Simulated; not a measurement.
input.yaml

```yaml
crystal:
  lattice:
    - [14.0, 0.0, 0.0]
    - [0.0, 14.4, 0.0]
    - [0.0, 0.0, 14.8]
  atoms:
    - { symbol: Mn, position: [0.5, 0.5, 0.5], spin: 3.0 }
  symmetry: { detect: false, time_reversal: true }
hamiltonian:
  xc: pbe
  pseudopotentials:
    kind: paw
    paw:
      Mn: "pseudopotentials/Mn.paw"
basis:
  ecutwfc: 420
  fft_grid_basis: typed
kpoints:
  mp_grid: { grid: [1, 1, 1], shift: [0, 0, 0] }
magnetization:
  spin_polarized: true
scf:
  occupations: { method: fermi_dirac, width: 0.01 }
```

and its output:

```
Engine: dft, aarch64-unknown-linux-gnu
Pseudopotentials: kind: paw
Pseudopotential: Mn, paw, valence charge 15, recommended cutoff 420 eV (normal) 
Functional definition: PBE
  parameter kappa = 0.804
  parameter beta = 0.06672455060314922
  exchange = pbe_x(kappa = kappa, mu = beta*pi^2/3)
  correlation = pbe_c(beta = beta)
Crystal: 1 atoms, lattice volume = 2983.680 Å³
Basis set: ecut = 420 eV, 58327 PW (Γ)
Bands: 13, of which v1, the nominal top of the filled ones, is band 8 counted from 1 (7 counted from 0)
Symmetry: 1 space group operations
k-points: 1
Non-local potential: Mn, projectors of the file, l = 0: 3, l = 1: 2, l = 2: 3, l = 3: 1
PAW form: soft (Blöchl's): semilocal exchange-correlation on the pseudo side does not see the compensation charge
PAW one-centre angular grid: Mn, 590 points (default); XC on 64 Gauss nodes
Initial density: superposition of atomic densities (neutral atoms: chi_scale 0, normalization atom)
Starting moments: Σ|m| = 3 μB on 1 of 1 site
Initial wavefunctions: pseudopotential atomic-orbital guess
Functional: x = pbe(κ = 0.804, μ = 0.2195149727645171), c = pbe(β = 0.06672455060314922)
iter 1 solved again at ethr=3.24e-4 eV; its pass at ethr=3.10e-3 eV (dr2=4.86e-2 eV) is discarded
SCF iter   1: F=—  HF=-3895.584199 eV  |F-HF|=—  |Δ(HF+E_count)|=         —  Δρ=1.45e-2 (↑1.45e-2 ↓1.31e-2)  dr2=5.08e-2  dr2_m=5.18e0  M=5.000 μB ∫|m|=5.033 μB  β_m=0.30  ethr=3.24e-4  ⟨swp⟩=1.0  Hψ=228  notcnv=0
Mixer restart at iter 1: flushing history
spin=Collinear: Resta preconditioning applied to the charge; magnetization (m = ρ↑ − ρ↓) channel mixes plain (no charge-response kernel on spin).
SCF iter   2: F=—  HF=-3895.255229 eV  |F-HF|=—  |Δ(HF+E_count)|=   3.29e-1  Δρ=9.89e-3 (↑9.89e-3 ↓9.27e-3)  dr2=1.06e-2  dr2_m=2.51e0  M=5.000 μB ∫|m|=5.046 μB  β_m=0.64  ethr=3.24e-4  ⟨swp⟩=2.5  Hψ=51  notcnv=0  defer=1
SCF iter   3: F=—  HF=-3894.966491 eV  |F-HF|=—  |Δ(HF+E_count)|=   2.89e-1  Δρ=9.90e-4 (↑9.90e-4 ↓1.12e-4)  dr2=1.65e-2  dr2_m=7.81e-3  M=5.000 μB ∫|m|=5.089 μB  β_m=0.52  ethr=7.07e-5  ⟨swp⟩=4.0  Hψ=69  notcnv=0
SCF iter   4: F=—  HF=-3894.956397 eV  |F-HF|=—  |Δ(HF+E_count)|=   1.01e-2  Δρ=4.41e-5 (↑3.88e-5 ↓4.41e-5)  dr2=9.40e-5  dr2_m=3.02e-5  M=5.000 μB ∫|m|=5.088 μB  β_m=0.60  ethr=7.07e-5  ⟨swp⟩=3.0  Hψ=71  notcnv=0
SCF iter   5: F=—  HF=-3894.956431 eV  |F-HF|=—  |Δ(HF+E_count)|=   3.35e-5  Δρ=1.71e-5 (↑1.42e-5 ↓1.71e-5)  dr2=1.80e-5  dr2_m=3.03e-6  M=5.000 μB ∫|m|=5.089 μB  β_m=0.80  ethr=6.27e-7  ⟨swp⟩=2.0  Hψ=38  notcnv=0
SCF iter   6: F=—  HF=-3894.956448 eV  |F-HF|=—  |Δ(HF+E_count)|=   1.76e-5  Δρ=3.70e-6 (↑2.12e-6 ↓3.70e-6)  dr2=6.86e-7  dr2_m=1.10e-7  M=5.000 μB ∫|m|=5.089 μB  β_m=0.83  ethr=1.20e-7  ⟨swp⟩=3.0  Hψ=42  notcnv=0
SCF iter   7: F=—  HF=-3894.956449 eV  |F-HF|=—  |Δ(HF+E_count)|=   1.11e-6  Δρ=4.98e-7 (↑2.49e-7 ↓4.98e-7)  dr2=1.45e-8  dr2_m=2.16e-9  M=5.000 μB ∫|m|=5.090 μB  β_m=0.82  ethr=4.57e-9  ⟨swp⟩=2.5  Hψ=33  notcnv=0
SCF iter   8: F=-3894.956449 eV  HF=-3894.956449 eV  |F-HF|=5.55e-10  |Δ(HF+E_count)|=   2.59e-8  Δρ=1.15e-7 (↑1.15e-7 ↓9.48e-8)  dr2=1.59e-9  dr2_m=1.42e-10  M=5.000 μB ∫|m|=5.090 μB  ethr=9.65e-11  ⟨swp⟩=1.0  Hψ=67  notcnv=0
SCF 1 converged in 8 iterations: F = -3894.956449 eV  dr2 = 1.59e-9
iteration 8: the least curvature of the free energy that was read at this close is 0.232 (0.431 in the run's own bands): not negative
SCF converged after 8 iterations
Magnetization: 5.0000 μB (10.0000 up, 5.0000 down)
Absolute magnetization: 5.0896 μB (∫|ρ↑−ρ↓|, with the PAW one-centre terms)
Spin contamination: 0.0121 ħ² per cell (⟨S²⟩ above its minimum at these occupations)
Per-site moments (μB) at R_I (Å): [(5.000066845989933, 5.775)]
Free energy (F): -3894.956449 eV
Harris-Foulkes:  -3894.956449 eV  (|F-HF|=5.55e-10)
Internal energy: -3894.956449 eV  (E = F + TS)
E sigma→0 (E₀):  -3894.956449 eV
Fermi energy:    -4.014300 eV
--- Per-component energies (eV) ---
  E_band       = -539.804685
  E_kinetic    = 288.276293
  E_local      = -4772.585795  (includes V_loc(G=0)·N_el)
  E_nonlocal   = 253.732980
  E_hartree    = 2065.806910
  E_xc         = -106.043708
  E_vxc        = -135.095596  (∫ρ·V_xc dr)
  E_paw        = -1305.123315  (= ΣΔE_a)
  E_vpaw       = -305.747533  (= ΣTr[D̂ρ^β])
  E_aug_tail   = -0.000010  (compensation charges beyond the density's cutoff)
  E_ewald      = -319.019804
  E_smearing   = -0.000000  (= −TS)
  E_closure    = -0.000000  (closes the sum)
  Σ components = -3894.956449   (vs F -3894.956449, Δ=0.00e0)
--- Band table (eV) ---
  k-point 0 ↑: bands = ["-87.2376", "-55.9468", "-55.9468", "-55.9468", "-8.0345", "-8.0345", "-8.0345", "-8.0345", "-8.0345", "-5.3940", "-1.4319", "-1.4315", "-1.4308"]
  k-point 0 ↓: bands = ["-82.0976", "-50.9041", "-50.9041", "-50.9041", "-4.3499", "-3.6627", "-3.6626", "-3.6626", "-3.6626", "-3.6626", "-1.0513", "-1.0500", "-1.0484"]
```

Run time: the run behind this needed 37 s on 2 threads (processor not recorded). The program was a development build.
